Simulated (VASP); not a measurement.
**C3OH4: relaxation of the atoms with PBE**

C3OH4, in a box:

```xyz
8
Lattice="14.3088 0.0000 0.0000 0.0000 14.8088 0.0000 0.0000 0.0000 15.3088" Properties=species:S:1:pos:R:3 pbc="T T T"
C     7.7103    7.3892    6.5703
C     7.3542    6.9979    7.7880
C     6.4795    7.8054    8.6411
O     6.1253    7.5023    9.7506
H     8.3536    6.7968    5.9418
H     7.3654    8.3253    6.1596
H     7.6940    6.0622    8.2100
H     6.1528    8.7561    8.1737
```

- Program: VASP 6.6.1
- Task: relaxation of the atoms
- Functional: PBE
- Potentials or basis: VASP PAW PBE potentials, release 64 (C, O, H)
- Cutoff: 400 eV
- k mesh: 1 × 1 × 1
- Occupations: gaussian, width 0.01 eV
- Spin: no spin polarisation
- Atoms held fixed (from 0): [0]
- Further INCAR settings: ALGO = Normal; EDIFF = 1e-06; ISYM = 0; IBRION = 2; EDIFFG = -0.03; NSW = 120

```json
{
 "Energy gained by relaxing": "5.1 meV/atom",
 "Ionic steps": "17",
 "Gap between the frontier levels": "2.90 eV"
}
```

Step by step:
```csv
step,energy change (eV),largest force (eV/Å),pressure (GPa)
1,0.0000,1.7951,0.03
2,0.4971,7.1046,-0.18
3,-0.0249,0.5372,-0.02
4,-0.0250,0.4755,-0.01
5,-0.0354,0.3957,-0.07
6,-0.0376,0.2787,-0.05
7,-0.0373,0.4209,-0.06
8,-0.0393,0.2979,-0.06
9,-0.0400,0.1134,-0.06
10,-0.0400,0.1301,-0.06
11,-0.0401,0.1619,-0.06
12,-0.0402,0.0633,-0.06
13,-0.0404,0.0683,-0.06
14,-0.0405,0.0787,-0.06
15,-0.0406,0.0555,-0.06
16,-0.0406,0.0548,-0.06
17,-0.0407,0.0331,-0.06
```

Final structure:
```cif
data_structure
_symmetry_space_group_name_H-M 'P 1'
_symmetry_Int_Tables_number 1
_cell_length_a 14.3088
_cell_length_b 14.8088
_cell_length_c 15.3088
_cell_angle_alpha 90.000
_cell_angle_beta 90.000
_cell_angle_gamma 90.000
_cell_volume 3243.87
loop_
_atom_site_label
_atom_site_type_symbol
_atom_site_fract_x
_atom_site_fract_y
_atom_site_fract_z
_atom_site_occupancy
C1 C 0.53885 0.49897 0.42919 1
C2 C 0.51405 0.47177 0.50950 1
C3 C 0.45264 0.52739 0.56449 1
O1 O 0.42728 0.50678 0.63831 1
H1 H 0.58439 0.45860 0.38742 1
H2 H 0.51391 0.56324 0.40273 1
H3 H 0.53810 0.40781 0.53733 1
H4 H 0.42939 0.59235 0.53385 1
```

Levels at points of the mesh, in eV from the valence-band top:
```tsv
k point	band 7	band 8	band 9	band 10	band 11	band 12	band 13	band 14	band 15	band 16
(0.00, 0.00, 0.00)	-4.16	-3.98	-3.61	-1.50	0.00	2.90	5.49	5.57	5.87	6.13
```

Run time: 19 min on 1 thread of AMD EPYC 7R13 Processor (Zen 3), with other jobs on the host, peak memory 1.8 GiB.

Caveat: the cutoff is under 1.25 times the usual one of these potentials, so pressure, stress and relaxed cells hold a basis-set (Pulay) error; the standard files for N, O and F lose accuracy on very short bonds. As with any semilocal functional, this PBE gap is likely too small.
